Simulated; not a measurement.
Recipe of this trial structure of Al5P2: species swapped into a database cell of Ta2O5 (C2, No. 5), with P on the Ta sites and Al on the O sites. Its size is a rough estimate.

```cif
data_structure
_symmetry_space_group_name_H-M 'C2'
_symmetry_Int_Tables_number 5
_cell_length_a 5.9800
_cell_length_b 5.3779
_cell_length_c 6.6989
_cell_angle_alpha 90.000
_cell_angle_beta 108.200
_cell_angle_gamma 90.000
_cell_volume 204.66
loop_
_atom_site_label
_atom_site_type_symbol
_atom_site_symmetry_multiplicity
_atom_site_Wyckoff_symbol
_atom_site_fract_x
_atom_site_fract_y
_atom_site_fract_z
_atom_site_occupancy
Al1 Al 4 c 0.68900 0.66400 0.93400 1
Al2 Al 4 c 0.09000 0.68100 0.32300 1
Al3 Al 2 b 0.00000 0.20100 0.50000 1
P1 P 4 c 0.71720 0.50000 0.26960 1
```

Level of theory: DFT PBE, scalar-relativistic, plane waves, PAW. Cutoff 420 eV, Gaussian smearing, Γ-centred meshes. Cell and atoms relax first on a coarse mesh, the cell is then made exact in the group found at 0.06 to 0.08 Å, and last on a converged mesh; the steps can't lower the symmetry of their start. No spin polarisation.

A guess keeps its type if space group and coordination stay and the shape of the cell changes little (axis ratios within about 15 %, angles within 6°); the volume may change.

Question: Will the relaxed cell still be of the starting type?

Answer: It doesn't keep its type. The symmetry stays C2 (No. 5). At a tolerance of 0.15 Å it has I-4m2, and so small a departure can be an unfinished slide or mesh noise. The volume per atom grows by 34.2 %, from 14.6 to 19.6 Å³. The shortest distance goes from 1.95 Å (Al–P) to 2.36 Å (Al–P). Counting neighbours within 15 % of an atom's shortest distance, the start has Al 1/5/6, P 1 and the end Al 3/4/9, P 4. In detail, at the end Al on a site of symmetry 1 has 1 Al at 2.67 Å and 8 Al at 2.91–2.99 Å; around Al on a second site of symmetry 1 lie 2 P at 2.38–2.39 Å, 1 Al at 2.67 Å and 4 Al at 2.94–2.99 Å; around P lie 4 Al at 2.36–2.39 Å; 1 more site not described.

```xyz
7
Lattice="2.6245 -2.6255 0.0000 2.6245 2.6255 0.0000 -2.5235 0.0000 9.9638" Properties=species:S:1:pos:R:3 pbc="T T T"
Al    1.3218   -1.0567    0.6470
Al    1.4036   -1.0567    9.3169
Al    1.3736    1.5870    7.9383
Al    1.3519    1.5870    2.0255
Al    1.3627   -1.0342    4.9819
P     2.6803    0.2730    6.4414
P     0.0452    0.2730    3.5224
```

The last run used an 8×8×4 mesh (in the run's order of axes) for its 7-atom cell and Gaussian smearing of 0.10 eV. An odd number of electrons in the primitive cell allows no gap without spin; a larger cell or a magnetic state could open one. The cell is a metal run without spin; a magnetic state may lie lower. A later test with randomly moved atoms led to a structure 29 meV/atom lower, so this end is a saddle point or a shallow minimum. Another cell of the same search, in P-4m2, lies 29 meV/atom lower, so this cell isn't the stable form at this level.

In counts of neighbours, a slash parts the counts of unlike sites.

Cost: 4 of the runs behind this (PBE cell relaxation; inputs of 7 atoms) took 22 s to 3.4 min of wall time each, on one thread of Intel Xeon 6975P-C (Granite Rapids). Launch command: `dft run input.yaml --threads 1 --pin off --max-ram 2560MiB --backend cpu --events-out ev --progress --plain --runs-dir out`. The hosts were shared with other jobs. The program was a development build.
